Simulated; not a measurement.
## NbN: reading a single point

```
Nb N
1.0
     0.00000    2.18869    2.18869
     2.18869    0.00000    2.18869
     2.18869    2.18869    0.00000
Nb N
1 1
Direct
  0.00000 0.00000 0.00000
  0.50000 0.50000 0.50000
```

Method: r2SCAN, with U_eff = 2.3 eV on Nb d (all-electron-ortho-atomic projectors), collinear spin; PAW, plane waves to 500 eV, 9×9×9 Γ-centred mesh, fermi-dirac occupations (width 0.1 eV), atoms fixed.

The state carries no moments; the state need not be the lowest.

What happens at the Fermi level?

It is a metal, with about 0.8 states/eV a cell as the mean within 0.25 eV of the Fermi level, mostly Nb d (81 %) and N p (15 %).

Are the atoms at rest?

The forces vanish by the symmetry of the sites.

What do density and ELF say about some of the short contacts?

Nb–N at 2.19 Å: least valence density 0.54 e/Å³ and ELF 0.20 there. These are pseudo-fields; inside the PAW spheres they differ from the all-electron ones.

How is the charge shared?

Bader charges in e: Nb +1.87, N -1.87. In the mean Nb gives up most and N takes most.

Is the cell too large or too small?

The pressure is 9.7 GPa (compression positive), so with the atoms held at these fractions the cell would first expand.

Origin: a known structure type with other elements, at an estimated volume, so it need not be a known compound.

It took 15 s on 1 thread of AMD EPYC 9R45 96-Core Processor (Zen 5), on a shared host, peak memory 0.48 GiB, starting from a saved density. The time holds forces, stress, Bader, DOS, bands, ELF.
